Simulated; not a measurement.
**A relaxed cell of Sb$_{3}$O$_{4}$ against its rivals**

Atoms and cell were relaxed at zero pressure (-9.0 % in volume from the start). The relaxed cell:

```xyz
14
Lattice="-3.8172 3.8172 3.8172 3.8172 -3.8172 3.8172 3.8172 3.8172 -3.8172" Properties=species:S:1:pos:R:3 pbc="T T T"
O     0.2696    0.2696    0.2696
O    -1.6390    1.6390    5.4562
O    -0.2696    3.5476    0.2696
O     5.4562   -1.6390    1.6390
O     0.2696   -0.2696    3.5476
O     2.1782    2.1782    2.1782
O     3.5476    0.2696   -0.2696
O     1.6390    5.4562   -1.6390
Sb    2.8629    0.0000    1.9086
Sb    1.9086    2.8629    0.0000
Sb    0.9543    0.0000    5.7258
Sb    5.7258    0.9543    0.0000
Sb    0.0000    1.9086    2.8629
Sb    0.0000    5.7258    0.9543
```

Space group I-43d (No. 220); conventional cell a = 7.634 Å, b = 7.634 Å, c = 7.634 Å, α = 90.00°, β = 90.00°, γ = 90.00°.

Method: PBE, PAW datasets, plane waves to 420 eV, 6×6×6 Γ-centred mesh, methfessel-paxton occupations of width 0.014 eV. Spin: none; no U, no spin-orbit coupling.

Where does it lie against the elements?

-0.660 eV an atom at 0 K against the elements' lowest computed crystals and the free molecules of gases, with no empirical correction.

Is it stable against splitting into other phases?

Among the phases that we computed and relaxed alike, the lowest mixture with other formulas is 5 % Sb + 95 % Sb$_{2}$O$_{3}$ (shares of atoms). The cell lies 562 meV an atom above it, so it would gain by splitting into them.

The start was: a known structure type with other elements put in, at an estimated volume. An invented cell need not be a known compound.

Caveats: differences under 20 meV an atom lie within the error of meshes and cutoff; the relaxation keeps the start's symmetry, so a distorted cell may lie lower; a metal without spin among anions, where moments or a distortion may lower the energy.

The run behind this (14 atoms in its input) took 3 min of wall time on 2 threads of Intel Xeon Platinum 8488C (Sapphire Rapids), with a peak memory of 0.73 GiB. The command was `dft run input.yaml --threads 2 --pin off --max-ram 2560MiB --backend cpu --events-out ev --progress --plain --runs-dir out`. The host was shared with other jobs. The program was a development build.
